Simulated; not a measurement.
A plane-wave DFT run (scalar-relativistic PAW potentials unless the input names others): input and command.

```yaml
crystal:
  lattice:
    - [2.810743, -4.8606, -0.442116]
    - [2.776522, 4.841841, 0.017903]
    - [-0.678101, 0.423896, 9.20035]
  atoms:
    - { symbol: Hf, position: [0.7046179811, 0.1047694547, 0.1217900651], spin: 2.0 }
    - { symbol: Hf, position: [0.3775941804, 0.6933508858, 0.6122447694] }
    - { symbol: Hf, position: [0.8835772171, 0.697119513, 0.6280307622] }
    - { symbol: Hf, position: [0.2850298945, 0.3792311667, 0.8862966547] }
    - { symbol: Ir, position: [0.2112599662, 0.1072052461, 0.1290891031] }
    - { symbol: Ir, position: [0.3847604946, 0.1980930648, 0.6235858112] }
    - { symbol: Ir, position: [0.8743306505, 0.198520257, 0.6170267634] }
    - { symbol: Ir, position: [0.6237615481, 0.3188854446, 0.3789057845] }
    - { symbol: Ir, position: [0.7889604183, 0.3909898849, 0.8666805234] }
    - { symbol: Ir, position: [0.1272724329, 0.3123388545, 0.3786261647] }
    - { symbol: Ir, position: [0.6294358412, 0.8165312666, 0.3754712366] }
    - { symbol: Ir, position: [0.2868858053, 0.8897956248, 0.8741480851] }
    - { symbol: Pt, position: [0.2041831092, 0.6038930911, 0.1248395347] }
    - { symbol: Pt, position: [0.7092826044, 0.6027010513, 0.1253095899] }
    - { symbol: Pt, position: [0.7875301658, 0.8880396996, 0.8734153895] }
    - { symbol: Pt, position: [0.1262924895, 0.8194480917, 0.3825626194] }
basis:
  ecutwfc: 420
kpoints:
  mp_grid: { grid: [7, 7, 4] }
hamiltonian:
  xc: pbesol
scf:
  occupations: { method: gaussian, width: 0.1 }
  max_iter: 50
output:
  forces: true
  eigenvalues: true
  stress: true
```

```bash
dft run input.yaml --threads 4 --pin off --max-ram 9216MiB --backend cpu --events-out ev --progress --plain --runs-dir out
```

Will this input run?

The program refuses it, because of a moment without spin polarisation (crystal.atoms[0].spin: not typed → 2.0). Without that key it is accepted.

Abridged log:
```
Error: inconsistent input (magnetization.spin_polarized): false but per-atom `spin:`, `per_species`, `initial_magnetization`, `magnetic_field`, or `spin_locking` is set
```